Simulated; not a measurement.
# BeZn4O3, before and after

This trial cell of BeZn4O3 was written down by chemical analogy (P3m1, No. 156). Its size is a guess.

start.cif

```cif
data_structure
_symmetry_space_group_name_H-M 'P 1'
_symmetry_Int_Tables_number 1
_cell_length_a 3.0000
_cell_length_b 3.0000
_cell_length_c 11.6000
_cell_angle_alpha 90.000
_cell_angle_beta 90.000
_cell_angle_gamma 120.000
_cell_volume 90.41
loop_
_atom_site_label
_atom_site_type_symbol
_atom_site_fract_x
_atom_site_fract_y
_atom_site_fract_z
_atom_site_occupancy
Be1 Be 0.33333 0.66667 0.21500 1
Zn1 Zn 0.33333 0.66667 0.63800 1
Zn2 Zn 0.00000 0.00000 0.41000 1
Zn3 Zn 0.00000 0.00000 0.00000 1
Zn4 Zn 0.66667 0.33333 0.82000 1
O1 O 0.00000 0.00000 0.57800 1
O2 O 0.33333 0.66667 0.35300 1
O3 O 0.00000 0.00000 0.16800 1
```

Theory: DFT PBE, scalar-relativistic, plane waves, PAW. Cutoff 420 eV, Gaussian smearing, Γ-centred meshes. Cell and atoms relax first on a coarse mesh, the cell is then made exact in the group found at 0.06 to 0.08 Å, and last on a converged mesh; the steps can't lower the symmetry of their start. No spin polarisation.

end.cif

```cif
data_structure
_symmetry_space_group_name_H-M 'P 1'
_symmetry_Int_Tables_number 1
_cell_length_a 3.0229
_cell_length_b 3.0229
_cell_length_c 11.9283
_cell_angle_alpha 90.000
_cell_angle_beta 90.000
_cell_angle_gamma 120.000
_cell_volume 94.39
loop_
_atom_site_label
_atom_site_type_symbol
_atom_site_fract_x
_atom_site_fract_y
_atom_site_fract_z
_atom_site_occupancy
Be1 Be 0.33333 0.66667 0.20657 1
Zn1 Zn 0.33333 0.66667 0.65493 1
Zn2 Zn 0.00000 0.00000 0.41346 1
Zn3 Zn 0.00000 0.00000 0.99722 1
Zn4 Zn 0.66667 0.33333 0.83293 1
O1 O 0.00000 0.00000 0.57553 1
O2 O 0.33333 0.66667 0.33912 1
O3 O 0.00000 0.00000 0.16225 1
```

The symmetry stays P3m1 (No. 156). The volume per atom grows by 4.4 %, from 11.3 to 11.8 Å³. The shortest distance goes from 1.60 Å (Be–O) to 1.58 Å (Be–O).

For BeZn4O3, the volume per atom is 11.80 Å³ and the density is 5.60 g/cm³. The formation energy is −1.22 eV/atom. The gap on the 12×12×4 mesh of the 8-atom cell is 0 eV (a metal).

Formation energies are uncorrected and refer to the elements' standard structures at the same level (O₂ as a molecule). A negative formation energy is needed for stability but isn't enough: competing phases decide.

The last run used Gaussian smearing of 0.10 eV. A structure relaxed within its symmetry needn't be a true minimum.

Wall time of the runs with 8 atoms in the input, where recorded: PBE single point (2 runs), 33 to 34 s each; PBE cell relaxation (2 runs), 54 s to 4 min each. They ran on one thread of AMD EPYC 7R43 (Zen 3). Launch command: `dft run input.yaml --threads 1 --pin off --max-ram 2560MiB --backend cpu --events-out ev --progress --plain --runs-dir out`. The times give a sense of scale, and aren't a controlled comparison. The hosts were shared, and the program was a development build.
